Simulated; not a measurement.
Level of theory: DFT PBE, scalar-relativistic, plane waves, PAW. All cells share a 420 eV cutoff and Γ-centred k meshes spaced about 0.3 Å⁻¹ or finer (0.25 for metals, 2π included). No spin polarisation.

Relaxed structures of Sn2GeTe4, with energies over the first row. Coordination counts Ge or Te atoms around Sn (for each partner element, those within 1.25 times its shortest distance or 1.15 times the sum of covalent radii, where it is the nearest in units of that sum or under 1.3; a plus sign parts groups by distance over the sum of covalent radii).

| # | form | sites | V (Å³/atom) | coordination | ΔE (meV/atom) |
| --- | --- | --- | --- | --- | --- |
| 1 | R-3m | Sn 6c; Ge 3a; Te 6c, 6c | 31.4 | Sn 6 | 0 |
| 2 | R3m | Sn 3a, 3a; Ge 3a; Te 3a, 3a, 3a, 3a | 31.5 | Sn 6 | 5 |
| 3 | C2/m | Sn 4i; Ge 2a; Te 4i, 4i | 32.2 | Sn 6 | 21 |
| 4 | P-3m1 | Sn 2c; Ge 1b; Te 2d, 2d | 32.1 | Sn 3+3 | 42 |
| 5 | spinel type, Fd-3m | Sn 16d; Ge 8a; Te 32e | 35.3 | Sn 6 | 58 |

A further structure, relaxed alike:

```cif
data_structure
_symmetry_space_group_name_H-M 'I-42m'
_symmetry_Int_Tables_number 121
_cell_length_a 7.5671
_cell_length_b 7.5671
_cell_length_c 8.5231
_cell_angle_alpha 90.000
_cell_angle_beta 90.000
_cell_angle_gamma 90.000
_cell_volume 488.05
loop_
_atom_site_label
_atom_site_type_symbol
_atom_site_symmetry_multiplicity
_atom_site_Wyckoff_symbol
_atom_site_fract_x
_atom_site_fract_y
_atom_site_fract_z
_atom_site_occupancy
Sn1 Sn 4 c 0.50000 0.00000 0.00000 1
Ge1 Ge 2 a 0.00000 0.00000 0.00000 1
Te1 Te 8 i 0.20533 0.20533 0.17940 1
```

Q: Where does it fall in the ranking, and at what energy?

A: It is the highest, 89 meV/atom above row 1, with space group I-42m (No. 121) and 34.9 Å³/atom. Counting Ge or Te atoms around Sn, this cell has Sn 4+4 and row 1 has Sn 6. Sn has 4 Te at 3.12 Å, 2 Ge at 3.78 Å and 4 Te at 3.85 Å; Ge is surrounded by 4 Te at 2.68 Å; around Te lie 1 Ge at 2.68 Å and 2 Sn at 3.12 Å.

The k mesh leaves some 4 meV/atom of noise in the energy of each metallic cell. Weakly bound directions are ill-defined at this level, which has no dispersion term (R-3m, R3m, P-3m1, I-42m), and this can change margins and order among such cells. These runs have no spin–orbit coupling, which can matter for Te. Cells relaxed within their symmetry can be saddle points.

Run times: 6 of the runs behind this (PBE cell relaxation; inputs of 7 to 14 atoms) needed 3.4 to 20 min of wall time each (median 5.8 min), on 1 to 4 threads of Intel Xeon at 2.7 GHz. Launch command of the longest: `dft run input.yaml --threads 1 --pin off --max-ram 2560MiB --backend cpu --events-out ev --progress --plain --runs-dir out`. The hosts were shared with other jobs. The program was a development build.
